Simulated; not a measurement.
Al2O3 with Mn replacing Al — gradients and hyperfine constants around a point defect

Defect: Mn replacing Al, cell charge +1, 40 atoms; a supercell of Al2O3 (corundum type, R-3c) built from a measured structure from the Crystallography Open Database (COD), with the ions relaxed around the defect (PBE).

Space group R3:H (No. 146); a = 9.5210, c = 12.9956 Å, γ = 120.00°.

```
site  Wyckoff  site symmetry       x       y       z
  Mn       3a             3.  0.0000  0.0000  0.3483
 Al2       9b              1  0.1654  0.8339  0.6863
 Al5       3a             3.  0.0000  0.9999  0.1436
 Al6       9b              1  0.1656  0.8300  0.4828
 Al9       3a             3.  0.0000  0.0000  0.6483
Al10       9b              1  0.8319  0.1695  0.3150
Al13       3a             3.  0.0000  0.0000  0.8519
Al14       9b              1  0.8341  0.1664  0.5200
 O17       9b              1  0.8199  0.9869  0.5836
 O18       9b              1  0.3194  0.4868  0.5842
 O19       9b              1  0.1545  0.1517  0.2502
 O20       9b              1  0.3194  0.9869  0.5836
 O29       9b              1  0.1782  0.0113  0.4161
 O30       9b              1  0.6802  0.5150  0.4175
 O31       9b              1  0.8471  0.8464  0.7506
 O32       9b              1  0.6812  0.0153  0.4178
```

One atom of each set is listed; the run and its k-mesh use a cell of 40 atoms with edges of 7.00, 7.00, 7.00 Å.

Method: Kohn–Sham DFT, r2SCAN, plane waves and PAW, scalar-relativistic, collinear spin, 500 eV cutoff, Γ-centred 3×3×3 k-points, Fermi–Dirac smearing 0.01 eV, cell charge +1. Start moments as typed (μB): 3 on each Mn, none on the rest.

C_Q = eQV_zz/h, which is 24.18 MHz for Q = 1 b and V_zz = 10²¹ V/m²; η = (V_xx − V_yy)/V_zz.

Moments used: Q(55Mn) = 330.0 mb; Q(17O) = -25.58 mb; Q(27Al) = 146.6 mb.

A_iso = (2μ₀/3) g_e μB g_N μN ρ_s(0)/(2S h), the Fermi-contact part, from the all-electron spin density at the nucleus; none is given for heavy atoms that carry spin.

The last gradient column comes from a run on the pure host: its own cell of 10 atoms at the same lattice, r2SCAN, 7×7×7 k-points, ions relaxed with PBE. Small differences can come from the two k-meshes.

**Question.** What gradients do the nuclei at and around the defect feel?

**Answer.** The cell carries 3 unpaired electrons (S = 3/2).

```json
{"site": "Mn", "atoms alike": "1", "distance (Å)": "0.00", "V_zz (10²¹ V/m²)": "0.28", "η": "0.02", "C_Q (MHz)": "2.22", "V_zz (η) in the pure host": "Al 0.56 (0.00)", "m (μB)": "2.50", "A_iso (MHz)": "-105.9 (55Mn)"}
{"site": "O29", "atoms alike": "3", "distance (Å)": "1.87", "V_zz (10²¹ V/m²)": "6.28", "η": "0.71", "C_Q (MHz)": "-3.88", "V_zz (η) in the pure host": "-3.86 (0.51)", "m (μB)": "0.03", "A_iso (MHz)": "-2.0 (17O)"}
{"site": "O19", "atoms alike": "3", "distance (Å)": "1.94", "V_zz (10²¹ V/m²)": "5.09", "η": "0.98", "C_Q (MHz)": "-3.15", "V_zz (η) in the pure host": "-3.86 (0.51)", "m (μB)": "-0.01", "A_iso (MHz)": "-0.9 (17O)"}
{"site": "Al5", "atoms alike": "1", "distance (Å)": "2.66", "V_zz (10²¹ V/m²)": "1.21", "η": "0.00", "C_Q (MHz)": "4.30", "V_zz (η) in the pure host": "0.56 (0.00)", "m (μB)": "0.00", "A_iso (MHz)": "2.0 (27Al)"}
{"site": "Al10", "atoms alike": "3", "distance (Å)": "2.82", "V_zz (10²¹ V/m²)": "0.55", "η": "0.99", "C_Q (MHz)": "1.94", "V_zz (η) in the pure host": "0.56 (0.00)", "m (μB)": "0.00", "A_iso (MHz)": "4.8 (27Al)"}
{"site": "O32", "atoms alike": "3", "distance (Å)": "3.24", "V_zz (10²¹ V/m²)": "-3.58", "η": "0.47", "C_Q (MHz)": "2.22", "V_zz (η) in the pure host": "-3.86 (0.51)", "m (μB)": "0.00", "A_iso (MHz)": "0.0 (17O)"}
{"site": "Al6", "atoms alike": "3", "distance (Å)": "3.27", "V_zz (10²¹ V/m²)": "-0.56", "η": "0.85", "C_Q (MHz)": "-1.99", "V_zz (η) in the pure host": "0.56 (0.00)", "m (μB)": "0.00", "A_iso (MHz)": "2.6 (27Al)"}
{"site": "Al14", "atoms alike": "3", "distance (Å)": "3.47", "V_zz (10²¹ V/m²)": "1.21", "η": "0.50", "C_Q (MHz)": "4.29", "V_zz (η) in the pure host": "0.56 (0.00)", "m (μB)": "0.00", "A_iso (MHz)": "3.2 (27Al)"}
{"site": "O17", "atoms alike": "3", "distance (Å)": "3.48", "V_zz (10²¹ V/m²)": "-3.70", "η": "0.55", "C_Q (MHz)": "2.29", "V_zz (η) in the pure host": "-3.86 (0.51)", "m (μB)": "0.00", "A_iso (MHz)": "-0.5 (17O)"}
{"site": "O18", "atoms alike": "3", "distance (Å)": "4.42", "V_zz (10²¹ V/m²)": "-3.68", "η": "0.51", "C_Q (MHz)": "2.28", "V_zz (η) in the pure host": "-3.86 (0.51)", "m (μB)": "0.00", "A_iso (MHz)": "0.0 (17O)"}
{"site": "Al13", "atoms alike": "1", "distance (Å)": "5.89", "V_zz (10²¹ V/m²)": "0.45", "η": "0.01", "C_Q (MHz)": "1.61", "V_zz (η) in the pure host": "0.56 (0.00)", "m (μB)": "0.00", "A_iso (MHz)": "0.1 (27Al)"}
```

The nearest sites are listed, then the nearest (where missing) and the farthest of each element: 11 of 16 sites, with |V_zz| up to 4.05 on the others.

Against the pure host, among the host's own atoms, the gradient tensor moves most on O19 at 1.94 Å, by 4.62 along its most changed direction (V_zz from -3.86 to 5.09, now along another axis); on Al13, the farthest listed (5.89 Å), it moves by 0.11. On O29, O19 and Al6 the largest value lies along another axis than in the host, so the two V_zz can't be compared directly.

The impurity has 6 O at 1.87–1.94 Å.

The defect repeats with the cell of 40 atoms, so it feels its images. Al14 and Al13 lie about as near to a second image as to the first, so V_zz and η there (zeros too) aren't those beside a lone defect. A uniform background compensates the cell's charge. The program didn't check the stability of this electronic state in full, so a lower one may lie near. With these PAW files V_zz is typically within 2 to 3 % of all-electron values, but misses above 10 % occur on Al. Where η is near 1 the sign of V_zz means little. Semilocal functionals spread defect spins too far and underestimate core polarisation. Measured constants also hold orbital terms, which on transition-metal ions can be as large as the contact part and opposite in sign. On Mn A_iso is a small difference of large parts, and can be wrong severalfold and even in sign.

Time and hardware: of two timed runs behind this (inputs of 10 to 40 atoms), the shorter took 48 s of wall time and the longer 3.4 min, on 1 to 4 threads of Arm Neoverse N1 or Arm Neoverse V2. Launch command of the longer: `dft run input.yaml --threads 4 --pin off --max-ram 8192MiB --backend cpu --events-out ev --progress --plain --runs-dir out`. The machines were shared, and the program was a development build.
